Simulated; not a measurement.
All numbers below come from DFT PBE, scalar-relativistic, plane waves, PAW. All cells share a 420 eV cutoff and Γ-centred k meshes spaced about 0.3 Å⁻¹ or finer (0.25 for metals, 2π included). No spin polarisation.

Relaxed structures of Tl3B2As3, with energies over the first row. Coordination counts As atoms around B and Tl (those within 1.25 times the shortest such distance or 1.15 times the sum of covalent radii; the shortest distance is added where it is long for a bond; a slash parts the counts of unlike sites).

```tsv
#	form	sites	V (Å³/atom)	coordination	ΔE (meV/atom)
1	R32	Tl 9e; B 6c; As 9d	29.0	Tl 4, B 3	0
2	R-3m	Tl 3b, 6c; B 6c; As 9e	25.1	Tl 6 from 3.2 Å/9 from 3.8 Å, B 3	90
```

A further structure, relaxed alike:

```xyz
8
Lattice="6.5648 0.0000 0.0000 -3.2824 5.6853 0.0000 0.0000 0.0000 5.9045" Properties=species:S:1:pos:R:3 pbc="T T T"
Tl    0.0000    3.7902    4.2042
Tl    3.2824    1.8951    4.2042
Tl    0.0000    0.0000    1.3551
B     0.0000    3.7902    0.8102
B     3.2824    1.8951    0.8102
As    3.2824    0.0000    1.6644
As   -1.6412    2.8426    1.6644
As    1.6412    2.8426    1.6644
```

Q: Where does it fall in the ranking, and at what energy?

A: It is the lowest, 20 meV/atom below row 1, with space group P6mm (No. 183) and 27.5 Å³/atom. The shortest distance is 2.08 Å (B–As) in this cell and 1.73 Å (B–B) in row 1. Row 1 holds B–B pairs (shortest 1.73 Å); in this cell the shortest B–B distance is 3.79 Å. Tl on a site of symmetry 3m is surrounded by 1 B at 2.51 Å, 3 As at 3.17 Å, 1 B at 3.39 Å, 3 Tl at 3.79 Å and 3 As at 3.86 Å; Tl on a site of symmetry 6mm is surrounded by 6 As at 3.30 Å and 6 B at 3.83 Å; B has 3 As at 2.08 Å, 1 Tl at 2.51 Å, 1 Tl at 3.39 Å, 3 B at 3.79 Å and 3 Tl at 3.83 Å; As is surrounded by 2 B at 2.08 Å, 4 Tl at 3.17–3.30 Å and 4 As at 3.28 Å.

Even the lowest cell shown lies +0.48 eV/atom against the elements' standard structures at this level. The k mesh leaves some 4 meV/atom of noise in the energy of each metallic cell. These runs have no spin–orbit coupling, which can matter for Tl. A magnetic state wasn't ruled out in cells without spin, among them P6mm. With atoms moved at random, the further cell (by 213 meV/atom) fell into a lower structure. Row 1 and row 2 had no clear such test and can be saddle points. Some structure types and database cells were kept out of the candidates from the start, so a known form may be missing.

Wall time of the runs, where recorded: PBE cell relaxation (3 runs, 8 atoms), 2.1 to 4.4 min each on one thread; PBE phonon run, 5.7 min on 3 threads. They ran on Intel Xeon Platinum 8259CL (Skylake/Cascade Lake). Launch command of the longest: `dft run input.yaml --threads 3 --pin off --max-ram 7680MiB --backend cpu --events-out ev --progress --plain --runs-dir out`. The times give a sense of scale, and aren't a controlled comparison. The hosts were shared with other jobs. The program was a development build.
